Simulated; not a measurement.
A free-standing Janus 1T monolayer of MoSSe was put through the program (plane waves). The starting cell comes from a relaxation with r2SCAN.

Starting structure:
```xyz
3
Lattice="3.2525 0.0000 0.0000 -1.6263 2.8168 0.0000 0.0000 0.0000 30.2914" Properties=species:S:1:pos:R:3 pbc="T T F"
Mo    0.0000    0.0000    9.0759
S     0.0000    1.8779   10.5880
Se    1.6263    0.9389    7.3361
```
Periodic in the plane only; c spans the vacuum.

The output, standing remarks left out:
```
Crystal: 3 atoms, lattice volume = 277.520 Å³
Basis set: ecut = 420 eV, 5537 PW (Γ)
Bands: 22, of which v1, the nominal top of the filled ones, is band 18 counted from 1 (17 counted from 0)
Symmetry: 6 space group operations
Space group: P3m1 (ITA 156)
k-points: 7 of 36 (time reversal used)
preconditioner: auto → none  [σ=0.020 eV  ℏωp=9.5 eV]
Exchange kernel: α = 0.2500, screened, ω = 0.2079 Å⁻¹, Wigner–Seitz truncation, v(0) = 1044.9678 eV·Å³, q-mesh 6×6×1
relax step 1: F+E_penalty+E_count = -11332.51552057 eV  max|allowed force component| = 4.749e-1 eV/Å  Δτ_max = 0.0000 Å  P = -1.952 N/m  Ω = 277.520 Å³
relax step 2: F+E_penalty+E_count = -11332.52270122 eV  max|allowed force component| = 4.787e-1 eV/Å  Δτ_max = 0.0358 Å  P = +0.822 N/m  Ω = 272.467 Å³
relax step 3: F+E_penalty+E_count = -11332.53103554 eV  max|allowed force component| = 4.144e-2 eV/Å  Δτ_max = 0.0255 Å  P = -0.204 N/m  Ω = 272.247 Å³
relax step 4: F+E_penalty+E_count = -11332.53220021 eV  max|allowed force component| = 1.325e-1 eV/Å  Δτ_max = 0.0048 Å  P = -0.527 N/m  Ω = 271.119 Å³
relax step 5: F+E_penalty+E_count = -11332.53918167 eV  max|allowed force component| = 5.977e-2 eV/Å  Δτ_max = 0.0226 Å  P = -0.219 N/m  Ω = 266.774 Å³
relax step 6: F+E_penalty+E_count = -11332.53937971 eV  max|allowed force component| = 2.129e-2 eV/Å  Δτ_max = 0.0029 Å  P = +0.027 N/m  Ω = 265.829 Å³
relax step 7: F+E_penalty+E_count = -11332.53941136 eV  max|allowed force component| = 7.055e-3 eV/Å  Δτ_max = 0.0020 Å  P = +0.025 N/m  Ω = 266.068 Å³
relax step 8: F+E_penalty+E_count = -11332.53941233 eV  max|allowed force component| = 1.382e-3 eV/Å  Δτ_max = 0.0002 Å  P = +0.002 N/m  Ω = 266.123 Å³
relax step 9: F+E_penalty+E_count = -11332.53902396 eV  max|allowed force component| = 1.390e-3 eV/Å  Δτ_max = 0.0000 Å  P = +0.003 N/m  Ω = 266.123 Å³  (SCF on a basis re-selected at this cell)
hybrid SCF converged: 2 outer / 11 inner (+0 warm-up)
Free energy (F): -11332.539024 eV
Internal energy: -11332.534779 eV  (E = F + TS)
E sigma→0 (E₀):  -11332.536901 eV
Entropy (-TS):   -0.004245 eV (-1.415 meV/atom)
Fermi energy:    -4.765177 eV
--- Forces (eV/Å), atoms counted from 1 ---
  atom   1  Mo      0.00000      0.00000      0.00139
  atom   2  S       0.00000      0.00000    -0.00035
  atom   3  Se      0.00000      0.00000    -0.00104
--- 2D stress c σ (N/m, compression-positive) ---
        0.003045       0.000000       0.000000
        0.000000       0.003045       0.000000
        0.000000       0.000000       0.000000
  P = ½ c Tr σ = 0.0030 N/m
--- Relaxed structure (8 steps of the walk, 8 accepted, 1 SCFs on fresh bases) ---
  F+E_penalty+E_count = -11332.53902396 eV   max|allowed force component| = 1.390e-3 eV/Å
  cell:  # Å, volume = 266.1232 Å³
    - [3.185053, 0.000000, 0.000000]
    - [-1.592527, 2.758337, 0.000000]
    - [0.000000, 0.000000, 30.291362]
  atoms:
    - { symbol: Mo, position: [0.000000, 0.000000, 0.299505] }
    - { symbol: S, position: [0.333333, 0.666667, 0.350258] }
    - { symbol: Se, position: [0.666667, 0.333333, 0.241580] }
```

Q: What input produced it? Give the YAML.

A:
```yaml
crystal:
  # lattice and atoms as above
  periodic: [true, true, false]
kpoints:
  mp_grid: { grid: [6, 6, 1] }
hamiltonian:
  xc: hse06
scf:
  occupations: { method: fermi_dirac, width: 0.02 }
relax:
  f_tol: 0.005
  cell: {}
```
The exchange loop shows exact exchange. A stress in N/m and a mesh with one point along c mark a sheet. The relax steps with a changing cell volume need the relax block with cell. The lines shown narrow the functional down without fixing it; this is the one that was run. Not every key shows in the log; this is the file that was used.

The structure was generated, not taken from experiment, and needn't be the ground state; spin polarisation is off.

Where bands overlap, v1 and c1 are numbered by the electron count and aren't everywhere filled or empty.

Overlapping bands make a metal at that level, for which these meshes are coarse; small forces, stresses and energy differences are uncertain. A small overlap in a semilocal functional can be an artefact that a hybrid or GW lifts.
